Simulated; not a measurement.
An input:

```yaml
crystal:
  lattice:
    - [3.5790237631, 0.0, 0.0]
    - [-1.7895118815, 3.0995254996, 0.0]
    - [0.0, 0.0, 2.1939415668]
  atoms:
    - { symbol: Be, position: [0.0, 0.0, 0.0] }
    - { symbol: Be, position: [0.3333333333, 0.6666666667, 0.5] }
    - { symbol: Be, position: [0.6666666667, 0.3333333333, 0.5] }
hamiltonian:
  xc: lda
  pseudopotentials:
    kind: paw
    paw:
      Be: "pseudopotentials/Be.paw"
basis:
  ecutwfc: 420
  fft_grid_basis: typed
kpoints:
  mp_grid: { grid: [10, 10, 14], shift: [0, 0, 0] }
magnetization:
  spin_polarized: false
scf:
  occupations: { method: fermi_dirac, width: 0.1 }
relax:
  max_steps: 60
  f_tol: 0.01
  cell: {}
```

Terminal output

```
Warning: the record states the generating functional pbe (its physics header spells it `PBE`), which answers neither for hamiltonian.xc's functional nor for the lda family's — results may be inconsistent (PPs are generated against a specific XC)
Engine: dft, x86_64-unknown-linux-gnu
Pseudopotentials: kind: paw
Pseudopotential: Be, paw, valence charge 2, recommended cutoff 420 eV (normal) 
Functional definition: SPW92
  exchange = slater_x
  correlation = pw_c
Crystal: 3 atoms, lattice volume = 24.338 Å³
Basis set: ecut = 420 eV, 445 PW (Γ)
Bands: 7, of which v1, the nominal top of the filled ones, is band 3 counted from 1 (2 counted from 0)
Symmetry: 24 space group operations
Space group: P6/mmm (ITA 191), of the structure as read, at distance tolerance 2.9e-5 Å
k-points: 112 of 1400
Non-local potential: Be, projectors of the file, l = 0: 2, l = 1: 2, l = 2: 1
PAW form: soft (Blöchl's): semilocal exchange-correlation on the pseudo side does not see the compensation charge
PAW frozen core: Be, regenerated for the run's functional, and the local potential with it (the file was generated under x = pbe(κ = 0.804, μ = 0.2195149727645171), c = pbe(β = 0.06672455060314922))
PAW one-centre angular grid: Be, 110 points (default); XC on 64 Gauss nodes
Initial density: superposition of atomic densities (neutral atoms: chi_scale 0, normalization atom), corrected by the library's trained network
Initial wavefunctions: pseudopotential atomic-orbital guess
Functional: x = slater, c = lda
SCF iter   1: F=—  HF=-264.105110 eV  |F-HF|=—  |Δ(HF+E_count)|=         —  Δρ=2.85e-3  dr2=1.44e-3  ethr=1.77e-3  ⟨swp⟩=5.4  Hψ=6220  notcnv=0
SCF iter   2: F=—  HF=-264.104706 eV  |F-HF|=—  |Δ(HF+E_count)|=   4.04e-4  Δρ=1.74e-3  dr2=5.52e-4  ethr=2.40e-5  ⟨swp⟩=1.0  Hψ=1684  notcnv=0
SCF iter   3: F=—  HF=-264.104513 eV  |F-HF|=—  |Δ(HF+E_count)|=   1.93e-4  Δρ=7.07e-5  dr2=1.56e-6  ethr=9.19e-6  ⟨swp⟩=1.0  Hψ=781  notcnv=0
SCF iter   4: F=—  HF=-264.104511 eV  |F-HF|=—  |Δ(HF+E_count)|=   1.73e-6  Δρ=3.33e-5  dr2=5.14e-7  ethr=2.61e-8  ⟨swp⟩=2.1  Hψ=1128  notcnv=0
iter 5 did not close the SCF: its close was put off for the readings that it lacked (scf_convergence_deferred on its scf_iter line)
SCF iter   5: F=-264.104511 eV  HF=-264.104511 eV  |F-HF|=1.34e-9  |Δ(HF+E_count)|=   2.22e-7  Δρ=2.98e-6  dr2=2.65e-9  ethr=8.56e-9  ⟨swp⟩=2.3  Hψ=1091  notcnv=0
SCF iter   6: F=-264.104511 eV  HF=-264.104511 eV  |F-HF|=5.23e-12  |Δ(HF+E_count)|=  6.70e-10  Δρ=3.61e-7  dr2=1.04e-11  ethr=4.42e-11  ⟨swp⟩=1.2  Hψ=2267  notcnv=0
SCF 1 converged in 6 iterations: F = -264.104511 eV  dr2 = 1.04e-11
relax step   1: F+E_penalty+E_count = -264.10451077 eV  Δ(F+E_penalty+E_count) = +0.000e0 eV  max|allowed force component| = 7.093e-17 eV/Å  Δτ_max = 0.0000 Å  P = -6.084 GPa  Ω = 24.338 Å³  (6 SCF iters, dr2 threshold 1.00e-7 eV, accepted)
...
SCF 5 converged in 3 iterations: F = -264.130096 eV  dr2 = 4.58e-10
relax step   5: F+E_penalty+E_count = -264.13009582 eV  Δ(F+E_penalty+E_count) = -2.645e-6 eV  max|allowed force component| = 7.067e-17 eV/Å  Δτ_max = 0.0000 Å  P = -0.001 GPa  Ω = 23.047 Å³  energy of the carried Pulay correction = +1.861e-4 eV  (3 SCF iters, dr2 threshold 1.67e-8 eV, accepted)
Initial wavefunctions: pseudopotential atomic-orbital guess (no wavefunctions were taken with the density)
iter 1 solved again at ethr=2.35e-9 eV; its pass at ethr=3.10e-3 eV (dr2=1.41e-7 eV) is discarded
SCF iter   1: F=—  HF=-264.129965 eV  |F-HF|=—  |Δ(HF+E_count)|=         —  Δρ=2.34e-5  dr2=1.20e-8  ethr=2.35e-9  ⟨swp⟩=3.2  Hψ=8549  notcnv=0
SCF iter   2: F=—  HF=-264.129965 eV  |F-HF|=—  |Δ(HF+E_count)|=   4.50e-8  Δρ=1.18e-5  dr2=2.93e-9  ethr=2.00e-10  ⟨swp⟩=1.0  Hψ=785  notcnv=0
SCF iter   3: F=—  HF=-264.129965 eV  |F-HF|=—  |Δ(HF+E_count)|=   1.55e-8  Δρ=4.13e-7  dr2=5.13e-11  ethr=4.89e-11  ⟨swp⟩=2.0  Hψ=1124  notcnv=0
SCF iter   4: F=-264.129965 eV  HF=-264.129965 eV  |F-HF|=0.00e0  |Δ(HF+E_count)|=  1.18e-11  Δρ=3.91e-8  dr2=1.65e-13  ethr=1.00e-12  ⟨swp⟩=4.8  Hψ=2383  notcnv=0
SCF 6 converged in 4 iterations: F = -264.129965 eV  dr2 = 1.65e-13
relax step   6: F+E_penalty+E_count = -264.12996536 eV  Δ(F+E_penalty+E_count) = +1.305e-4 eV  max|allowed force component| = 5.757e-17 eV/Å  Δτ_max = 0.0000 Å  P = -0.013 GPa  Ω = 23.047 Å³  stress off target by 1.43e-2 GPa  SCF on the basis re-selected at this cell (its energy is not comparable with the rows above)  (4 SCF iters)
basis re-selected at this cell: Δ(F+E_penalty+E_count) = +1.305e-4 eV, ΔP = -0.013 GPa vs the last step (what re-selecting the basis moved, of the pressure what is left beyond the Pulay correction that the steps carried, after the strain that the cell walked since its last selection, with what the two solves' SCF thresholds leave and, on support functions, any second-order correction that the steps lacked; it is no measure of the basis error at this ecutwfc). This SCF's stress stands 1.43e-2 GPa from its target on what of the cell is left free (relax.cell.stress_tol is 5.00e-2 GPa) and its largest allowed force component is 5.76e-17 eV/Å (relax.f_tol is 1.00e-2 eV/Å): within both
SCF converged after 4 iterations
Free energy (F): -264.129965 eV
Harris-Foulkes:  -264.129965 eV  (|F-HF|=0.00e0)
Internal energy: -264.113772 eV  (E = F + TS)
E sigma→0 (E₀):  -264.121869 eV
Entropy (-TS):   -0.016194 eV (-5.398 meV/atom)
Fermi energy:    8.894688 eV
--- Per-component energies (eV) ---
  E_band       = 19.021206
  E_kinetic    = 65.081730
  E_local      = 7.720593  (includes V_loc(G=0)·N_el)
  E_nonlocal   = 14.206747
  E_hartree    = 0.083427
  E_xc         = -59.532532
  E_vxc        = -63.349818  (∫ρ·V_xc dr)
  E_paw        = -165.506233  (= ΣΔE_a)
  E_vpaw       = -4.804898  (= ΣTr[D̂ρ^β])
  E_aug_tail   = -0.000002  (compensation charges beyond the density's cutoff)
  E_ewald      = -126.258363
  E_core_change = 0.090861  (= ΣΔE_core)
  E_smearing   = -0.016194  (= −TS)
  E_closure    = 0.000000  (closes the sum)
  Σ components = -264.129965   (vs F -264.129965, Δ=0.00e0)
--- Forces (eV/Å), atoms counted from 1 ---
  atom   1  Be    -0.00000000     0.00000000     0.00000000
  atom   2  Be    -0.00000000     0.00000000     0.00000000
  atom   3  Be     0.00000000     0.00000000    -0.00000000
  max |Σ_I F_I| component: 9.25e-18 eV/Å
--- Stress (GPa, compression-positive) ---
       -0.014257      -0.000000       0.000000
       -0.000000      -0.014257       0.000000
        0.000000       0.000000      -0.011786
  P = ⅓ Tr σ = -0.0134 GPa (-0.134 kbar)
--- Relaxed structure (5 steps of the walk, 5 accepted, 1 SCFs on fresh bases) ---
  F+E_penalty+E_count = -264.12996536 eV   max|allowed force component| = 5.757e-17 eV/Å   (the final SCF, on the basis selected at the relaxed cell)
  cell:  # Å, volume = 23.0466 Å³
    - [3.5190826707893472, -2.8384029828122312e-11, -2.468484312094445e-18]
    - [-1.7595413353700922, 3.047614990935357, 1.2342421560299766e-18]
    - [-1.5131808833257195e-18, -2.1380846441053785e-33, 2.1489083260417945]
  atoms:
    - { symbol: Be, position: [-5.940674730360668e-35, -5.005422818827877e-35, 9.273015376718553e-69] }
    - { symbol: Be, position: [0.3333333333333333, 0.6666666666666667, 0.5000000000000001] }
    - { symbol: Be, position: [0.6666666666666665, 0.3333333333333333, 0.5000000000000001] }
```

Time and hardware: the run behind this (3 atoms in its input) took 4 s (wall time) on 2 threads of Intel Xeon Platinum 8259CL (Skylake/Cascade Lake). The host was shared, so the time is rough. The program was a development build.
